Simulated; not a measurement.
This run works on a generated trial structure, not on a known crystal.

Input and command of a plane-wave DFT calculation:

```yaml
crystal:
  lattice:
    - [3.84094674, 0.0, 0.0]
    - [-1.92047337, 3.32635745, 0.0]
    - [0.0, 0.0, 10.15429602]
  atoms:
    - { symbol: Ba, position: [0.0, 0.0, 0.73714827] }
    - { symbol: Ba, position: [0.0, 0.0, 0.26285173] }
    - { symbol: Hf, position: [0.0, 0.0, 0.0] }
    - { symbol: O, position: [0.5, 0.0, 0.0] }
    - { symbol: O, position: [0.0, 0.5, 0.0] }
    - { symbol: O, position: [0.5, 0.5, 0.0] }
    - { symbol: O, position: [0.0, 0.0, 0.5] }
basis:
  ecutwfc: 420
kpoints:
  mp_grid: { grid: [6, 6, 2] }
hamiltonian:
  xc: pbe
scf:
  occupations: { method: gaussian, width: 0.1 }
  lower_state_search: "off"
output:
  forces: true
  stress: true
  eigenvalues: true
relax:
  adjacent_minimum: "off"
  f_tol: 0.04
  max_steps: 70
  cell: { stress_tol: 0.4 }
```

```bash
dft run input.yaml --threads 1 --pin off --max-ram 2560MiB --backend cpu --events-out ev --progress --plain --runs-dir out
```

Processor: Intel(R) Xeon(R) Platinum 8488C (Sapphire Rapids), 1 thread, on a host shared with other jobs.

**Question.** How long does it run, and how much memory does it take?

**Answer.** About 61 s, peak memory 0.55 GiB. It solves 42 bands at 14 k points (after reduction by symmetry) with about 3777 plane waves (on the last cell), in 107 SCF iterations over 12 ionic steps.
